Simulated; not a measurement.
**SiC: a single-point run**

The task is a single-point run on SiC. The structure is shown as the input types it. The cell is built on a prototype (NiAs type) and needn't be the phase found in nature.

Method: density functional or hybrid calculation with the settings of its input, plane waves (as first typed).

3 further runs of the same task are left out: 3 that didn't finish.

### Step 1. The structure to begin with

Symmetry: P6_3/mmc, No. 194, hexagonal system. Conventional cell: a = 2.857 Å, b = 2.857 Å, c = 4.702 Å, α = 90.00°, β = 90.00°, γ = 120.00°. Si (site symmetry -3m) has 6 C at 2.03 Å as nearest neighbours. Around C (site symmetry -6m2) lie 6 Si at 2.03 Å.

Coordinates:

```xyz
4
Lattice="2.8569 0.0000 0.0000 -1.4284 2.4741 0.0000 0.0000 0.0000 4.7020" Properties=species:S:1:pos:R:3 pbc="T T T"
Si    0.0000    0.0000    0.0000
Si    0.0000    0.0000    2.3510
C     0.0000    1.6494    1.1755
C     1.4284    0.8247    3.5265
```

### Step 2. Input and run

input.yaml reads:

```yaml
crystal:
  lattice:
    - [2.856852842, 0.0, 0.0]
    - [-1.428426421, 2.474107136, 0.0]
    - [0.0, 0.0, 4.7019938879]
  atoms:
    - { symbol: Si, position: [0.0, 0.0, 0.0] }
    - { symbol: Si, position: [0.0, 0.0, 0.5] }
    - { symbol: C, position: [0.3333333333, 0.6666666667, 0.25] }
    - { symbol: C, position: [0.6666666667, 0.3333333333, 0.75] }
kpoints:
  mp_grid: { grid: [9, 9, 4] }
hamiltonian:
  xc: pbe
scf:
  occupations: { method: fermi_dirac, width: 0.02 }
  n_extra_bands: 5
  max_iter: 81
output:
  forces: true
  stress: true
  eigenvalues: true
basis:
  ecutwfc: 40
```

The run is started by

```bash
$ dft run input.yaml --threads 4 --pin off --max-ram 3686MiB --backend cpu --events-out ev --progress --plain --runs-dir out
```

Q: Will this input give a usable result? If not, why, and what should change?

The program finished normally, with warnings (cutoff below recommended). It gives a pressure of -30 GPa, which is large.

In the input, basis.ecutwfc is 40. The cutoff lies far under what these potentials need. The potentials' recommended cutoff is 420 eV.

The test: delete basis.ecutwfc (the default then holds).

Timing: of two timed runs behind this (inputs of 4 atoms), the shorter needed 0.21 s of wall time and the longer 0.43 s, on 4 threads of Arm Neoverse V1. For example: PBE single point, 0.43 s. The hosts were shared, and the program was a development build.
